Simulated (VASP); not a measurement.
# Rh (an interface model) in VASP: a series of runs, part 2 of 2

VASP 6.6.1. Earlier steps stand in the parts before.

### Step 3. Single point, PBE

File INCAR:

```
SYSTEM = Rh
ALGO = Fast
EDIFF = 1E-6
ENCUT = 520
GGA = PE
ISIF = 2
ISMEAR = 1
KPAR = 4
LASPH = .True.
LCHARG = .True.
LREAL = .False.
LVHAR = .True.
LWAVE = .False.
NELM = 80
PREC = Accurate
SIGMA = 0.1
```

File KPOINTS:

```
k-points
0
Gamma
  20 20 4
  0 0 0
```

File POSCAR:

```
Rh                                      
1.0
    2.7076391100      0.0000000000      0.0000000000
   -1.3538195600      2.3448842800      0.0000000000
    0.0000000000      0.0000000000     24.3185548900
  Rh            
    11
Direct
     0.0000000000000000    0.0000000000000000    0.0003287167685093
     0.3333330000000032    0.6666669999999968    0.0910183622244746
     0.6666669999999968    0.3333330000000032    0.1817113781836558
     0.0000000000000000    0.0000000000000000    0.2727193051502834
     0.3333330000000032    0.6666669999999968    0.3636221997126168
     0.6666669999999968    0.3333330000000032    0.4545455299999972
     0.0000000000000000    0.0000000000000000    0.5454688602873847
     0.3333330000000032    0.6666669999999968    0.6363717548497181
     0.6666669999999968    0.3333330000000032    0.7273796818163456
     1.0000000000000000    1.0000000000000000    0.8180726977755269
     0.3333330000000032    0.6666669999999968    0.9087623432314922
```

Potentials or basis: VASP PAW PBE potentials, release 64 (Rh_pv).

The run is started by

```console
cat potpaw_PBE.64/Rh_pv/POTCAR > POTCAR
mpirun -np 4 vasp_std > vasp.out
```

OUTCAR:

```text
SYSTEM = Rh
   EDIFF = 1E-6
   ENCUT = 520
   GGA = PE
   ISIF = 2
   ISMEAR = 1
   LASPH = .True.
   LREAL = .False.
   NELM = 80
   PREC = Accurate

 ion  position               nearest neighbor table
   1  0.000  0.000  0.000-   2 2.70   2 2.70   2 2.70  11 2.72  11 2.72  11 2.72
   2  0.333  0.667  0.091-   1 2.70   1 2.70   1 2.70   3 2.70   3 2.70   3 2.70
   3  0.667  0.333  0.182-   2 2.70   2 2.70   2 2.70   4 2.71   4 2.71   4 2.71
   4  0.000  0.000  0.273-   5 2.71   5 2.71   5 2.71   3 2.71   3 2.71   3 2.71
   5  0.333  0.667  0.364-   4 2.71   4 2.71   4 2.71   6 2.71   6 2.71   6 2.71
   6  0.667  0.333  0.455-   5 2.71   7 2.71   5 2.71   7 2.71   7 2.71   5 2.71
   7  0.000  0.000  0.545-   8 2.71   8 2.71   8 2.71   6 2.71   6 2.71   6 2.71
   8  0.333  0.667  0.636-   7 2.71   7 2.71   7 2.71   9 2.71   9 2.71   9 2.71
   9  0.667  0.333  0.727-  10 2.70  10 2.70  10 2.70   8 2.71   8 2.71   8 2.71
  10  0.000  0.000  0.818-  11 2.70  11 2.70  11 2.70   9 2.70   9 2.70   9 2.70
  11  0.333  0.667  0.909-  10 2.70  10 2.70  10 2.70   1 2.72   1 2.72   1 2.72

  LATTYP: Found a hexagonal cell.
 ALAT       =     2.7076391100
 C/A-ratio  =     8.9814609341

  Lattice vectors:

 A1 = (   2.7076391100,   0.0000000000,   0.0000000000)
 A2 = (  -1.3538195600,   2.3448842800,   0.0000000000)
 A3 = (   0.0000000000,   0.0000000000,  24.3185548900)

Analysis of symmetry for initial positions (statically):
=====================================================================
 Subroutine PRICEL returns:
 Original cell was already a primitive cell.

 Routine SETGRP: Setting up the symmetry group for a
 hexagonal supercell.

 Subroutine GETGRP returns: Found 12 space group operations
 (whereof  6 operations were pure point group operations)
 out of a pool of 24 trial point group operations.

The static configuration has the point symmetry C_3v.
 The point group associated with its full space group is D_3d.

Analysis of symmetry for dynamics (positions and initial velocities):
[... 164 lines left out ...]
  energy-cutoff  :      520.00
  volume of cell :      154.40
 maximum number of plane-waves:      4209
   NGX = 11   NGY = 11   NGZ = 91

 number of electron     164.9999996 magnetization

 Free energy of the ion-electron system (eV)
  ---------------------------------------------------
  ext. energy  EPLUGINS =         0.00000000
  ---------------------------------------------------
  free energy    TOTEN  =       -79.76924186 eV

  energy without entropy =      -79.77089608  energy(sigma->0) =      -79.76979327

 E-fermi :  11.5384     XC(G=0): -13.8982

 val. band max:       11.5377677208   @ k =   0.3500   0.3000   0.5000
 cond. band min:      11.5391044519   @ k =   0.1000   0.1000   0.5000
 fundamental gap:      0.0013367311
 Fermi energy:        11.5384352640

 k-point     1 :       0.0000    0.0000    0.0000
  band No.  band energies     occupation
      1     -35.4910      2.00000
      2     -35.4771      2.00000
      3     -35.3921      2.00000
      4     -35.3716      2.00000
      5     -35.2112      2.00000
      6     -35.2071      2.00000
[... 2317 lines left out ...]
     93      12.1547     -0.00000
     94      13.1216     -0.00000

 [... further k-points ...]

 [bands above 94 left out]

------------------------ aborting loop because EDIFF is reached ----------------------------------------

  FORCE on cell =-STRESS in cart. coord.  units (eV):
  Direction    XX          YY          ZZ          XY          YZ          ZX
  --------------------------------------------------------------------------------------
  -------------------------------------------------------------------------------------
  Total        0.2631349      0.2631349      0.2009456     -0.0000000      0.0000000     -0.0000000
  in kB        2.7304806      2.7304807      2.0851590     -0.0000000      0.0000000     -0.0000000
  external PRESSURE =       2.5153735 kB  Pullay stress =       0.0000000 kB

 VOLUME and BASIS-vectors are now :
 -----------------------------------------------------------------------------
  energy-cutoff  :      520.00
  volume of cell :      154.40
      direct lattice vectors                 reciprocal lattice vectors
     2.707639110  0.000000000  0.000000000     0.369325438  0.213230139  0.000000000
    -1.353819560  2.344884280  0.000000000     0.000000000  0.426460277  0.000000000
     0.000000000  0.000000000 24.318554890     0.000000000  0.000000000  0.041120864

 POSITION                                       TOTAL-FORCE (eV/Angst)
 -----------------------------------------------------------------------------------
      0.00000      0.00000      0.00799        -0.000000      0.000000      0.003704
     -0.00000      1.56326      2.21344         0.000000      0.000000      0.010222
      1.35382      0.78163      4.41896         0.000000     -0.000000      0.006917
      0.00000      0.00000      6.63214        -0.000000      0.000000     -0.003520
     -0.00000      1.56326      8.84277        -0.000000     -0.000000     -0.002195
      1.35382      0.78163     11.05389         0.000000      0.000000      0.000000
      0.00000      0.00000     13.26501        -0.000000      0.000000      0.002195
     -0.00000      1.56326     15.47564         0.000000      0.000000      0.003520
      1.35382      0.78163     17.68882        -0.000000      0.000000     -0.006917
      0.00000      0.00000     19.89435        -0.000000      0.000000     -0.010222
     -0.00000      1.56326     22.09979         0.000000     -0.000000     -0.003704
 -----------------------------------------------------------------------------------
    total drift:                                0.001367     -0.000789      0.000445

  FREE ENERGIE OF THE ION-ELECTRON SYSTEM (eV)
  ---------------------------------------------------
  free  energy   TOTEN  =       -79.7692418593 eV

  energy  without entropy=      -79.7708960813  energy(sigma->0) =      -79.76979327
```

OSZICAR:

```text
N       E                     dE             d eps       ncg     rms          rms(c)
DAV:   1     0.236203628129E+04    0.23620E+04   -0.99052E+04 33862   0.194E+03
DAV:   2     0.267718936572E+02   -0.23353E+04   -0.22721E+04 33689   0.627E+02
DAV:   3    -0.822866174448E+02   -0.10906E+03   -0.98403E+02 35201   0.136E+02
[... 15 lines left out ...]
RMM:  19    -0.797695964507E+02    0.65630E-03   -0.45700E-04 34089   0.850E-02    0.283E-01
RMM:  20    -0.797692678830E+02    0.32857E-03   -0.13890E-04 34493   0.493E-02    0.107E-01
RMM:  21    -0.797693020696E+02   -0.34187E-04   -0.65497E-05 34870   0.333E-02    0.964E-02
RMM:  22    -0.797692413464E+02    0.60723E-04   -0.19509E-05 33408   0.198E-02    0.405E-02
RMM:  23    -0.797692418593E+02   -0.51287E-06   -0.55606E-06 27822   0.104E-02
   1 F= -.79769242E+02 E0= -.79769793E+02  d E =0.165422E-02
```

stdout:

```text
POSCAR found type information on POSCAR Rh
 POSCAR found :  1 types and      11 ions
 scaLAPACK will be used
 LDA part: xc-table for (Slater+PW92), standard interpolation
 POSCAR, INCAR and KPOINTS ok, starting setup
 FFT: planning ... GRIDC
 FFT: planning ... GRID_SOFT
 FFT: planning ... GRID
 WAVECAR not read
 entering main loop
```

Run time: 19 min. Hardware: 4 MPI ranks of Intel Xeon Platinum 8259CL at 2.50GHz (Skylake/Cascade Lake), shared host; peak memory 1.4 GiB.

What came out:

| Item | Value |
| --- | --- |
| Free energy | -79.7692 eV |
| Pressure | 0.3 GPa |
| Largest force | 0.010 eV/Å |
| Band gap on the k mesh | none (metal or under the smearing width) |

Forces in eV/Å, atoms in the order of the input:
```
Rh   0.000  0.000  0.004
Rh   0.000  0.000  0.010
Rh   0.000  0.000  0.007
Rh   0.000  0.000 -0.004
Rh   0.000  0.000 -0.002
Rh   0.000  0.000  0.000
Rh   0.000  0.000  0.002
Rh   0.000  0.000  0.004
Rh   0.000  0.000 -0.007
Rh   0.000  0.000 -0.010
Rh   0.000  0.000 -0.004
```
